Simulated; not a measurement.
# ZnF2: computed DOS

```cif
data_structure
_symmetry_space_group_name_H-M 'Fm-3m'
_symmetry_Int_Tables_number 225
_cell_length_a 5.0784
_cell_length_b 5.0784
_cell_length_c 5.0784
_cell_angle_alpha 90.000
_cell_angle_beta 90.000
_cell_angle_gamma 90.000
_cell_volume 130.97
loop_
_atom_site_label
_atom_site_type_symbol
_atom_site_symmetry_multiplicity
_atom_site_Wyckoff_symbol
_atom_site_fract_x
_atom_site_fract_y
_atom_site_fract_z
_atom_site_occupancy
Zn1 Zn 4 a 0.00000 0.00000 0.00000 1
F1 F 8 c 0.25000 0.75000 0.75000 1
```

The runs use the primitive cell with vectors (0.000, 2.539, 2.539), (2.539, 0.000, 2.539), (2.539, 2.539, 0.000) Å, to which the k mesh refers.

The cell was built from the fluorite type and relaxed in the same program, and has space group Fm-3m; it needn't be a known or the stable phase.

All numbers below come from DFT, PBE, all-electron LAPW, scalar-relativistic.

The runs use a Γ-centred 12×12×12 k mesh, Fermi–Dirac smearing of 0.08 eV, basis error target 1 meV/atom, no spin polarisation.

Task: Which of the resolved shells contributes most in the top eV of the valence band?

Result: F 2p, with 81 % of all states there; Zn 3d follows with 18 %.

Task: Where is the centre of the filled Zn 3d states between -12 eV and the top of the filled states?

Result: -3.01 eV from the valence-band top.

Task: Tabulate the density of states.

Result: States per eV and cell, averaged over 0.4 eV, from -5.4 to 6.8 eV, with energies (bin centres) from the valence-band top; empty bins are left out. The partial columns, the largest 4 alone, are projections on Löwdin-orthogonalised atomic shells (those that the program's projection atoms carry: the occupied ones and, for some elements, an empty d or f shell; other empty shells have no column), summed over atoms of an element. Weights on diffuse s and p shells depend on that basis and aren't pure angular character.
```
E (eV)  total  F 2p  Zn 3d  Zn 4s  F 2s
  -5.3   0.24  0.16   0.04   0.04  0.00
  -4.9   1.05  0.71   0.19   0.13  0.00
  -4.5   4.79  2.50   2.13   0.12  0.01
  -4.1   5.42  2.68   2.53   0.17  0.02
  -3.7   3.84  1.69   1.96   0.15  0.02
  -3.3   9.14  1.62   7.39   0.08  0.03
  -2.9   5.44  0.76   4.54   0.10  0.03
  -2.5   4.31  2.27   1.92   0.05  0.02
  -2.1   4.29  3.10   1.08   0.02  0.02
  -1.7   2.69  2.03   0.59   0.02  0.02
  -1.3   1.84  1.43   0.36   0.02  0.01
  -0.9   2.17  1.59   0.54   0.01  0.01
  -0.5   8.05  6.61   1.40   0.00  0.00
  -0.1   1.75  1.50   0.25   0.00  0.00
   3.5   0.02  0.00   0.00   0.02  0.00
   3.9   0.05  0.00   0.00   0.04  0.01
   4.3   0.09  0.01   0.00   0.06  0.01
   4.7   0.12  0.02   0.00   0.08  0.02
   5.1   0.16  0.03   0.00   0.11  0.02
   5.5   0.21  0.04   0.00   0.15  0.02
   5.9   0.28  0.05   0.00   0.20  0.02
   6.3   0.36  0.07   0.00   0.26  0.02
   6.7   0.51  0.10   0.00   0.38  0.03
```

Timing: the run behind this (3 atoms in its input) took 23 s of wall time on one thread (processor not recorded). The program was a development build.
